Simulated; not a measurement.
Computed with DFT PBE, scalar-relativistic, plane waves, PAW. Cutoff 420 eV, Γ-centred meshes of about 0.25 Å⁻¹ or finer for metals and 0.3 Å⁻¹ for insulators (2π included), Gaussian smearing. No spin polarisation.

Relaxed forms of SnSe2:

Cell 1.

Space group Ibam (No. 72). a = 6.691 Å, b = 10.941 Å, c = 6.770 Å, α = 90.00°, β = 90.00°, γ = 90.00°
| atom | site | symmetry | x | y | z |
| --- | --- | --- | --- | --- | --- |
| Sn | 4a | 222 | 0.0000 | 0.0000 | 0.2500 |
| Se | 8j | ..m | 0.7922 | 0.1244 | 0.0000 |

Cell 2.

Space group P-3m1 (No. 164). a = 3.872 Å, b = 3.872 Å, c = 6.986 Å, α = 90.00°, β = 90.00°, γ = 120.00°
| atom | site | symmetry | x | y | z |
| --- | --- | --- | --- | --- | --- |
| Sn | 1a | -3m. | 0.0000 | 0.0000 | 0.0000 |
| Se | 2d | 3m. | 0.3333 | 0.6667 | 0.2282 |

Q: How do gap and energy differ between these forms?

A: Gaps on the mesh: 1.66 eV for cell 1, 0.70 eV for cell 2. Lowest in energy is cell 2; cell 1 lies 50 meV/atom higher. The widest gap doesn't belong to the lowest form. Counting Se atoms around Sn (those within 1.25 times the shortest such distance or 1.15 times the sum of covalent radii, 1.27 where that leaves under three): cell 1 (Ibam, 41.3 Å³/atom) has Sn 4; cell 2 (cadmium iodide type, P-3m1, 30.2 Å³/atom) has Sn 6.

Gaps are read on each cell's k mesh and can be smaller between its points; Kohn–Sham gaps at this level usually fall short of measured ones. No dispersion correction is applied, so the spacing and binding between layers, chains or molecules are poorly described (Ibam, P-3m1), and this can change margins and order among such cells. With atoms moved at random, cell 2 came back. Cell 1 had no clear such test and can be a saddle point. Some types were kept out of the candidates beforehand, so the set may lack a known form.

Wall time of the runs, where recorded: PBE cell relaxation (2 runs, 3 to 6 atoms), 29 to 74 s each on one thread; PBE phonon run, 89 s on 3 threads. They ran on AMD EPYC 9R45 (Zen 5). Launch command of the longest: `dft run input.yaml --threads 3 --pin off --max-ram 7680MiB --backend cpu --events-out ev --progress --plain --runs-dir out`. This isn't a like-for-like benchmark. The hosts were shared with other jobs. The program was a development build.
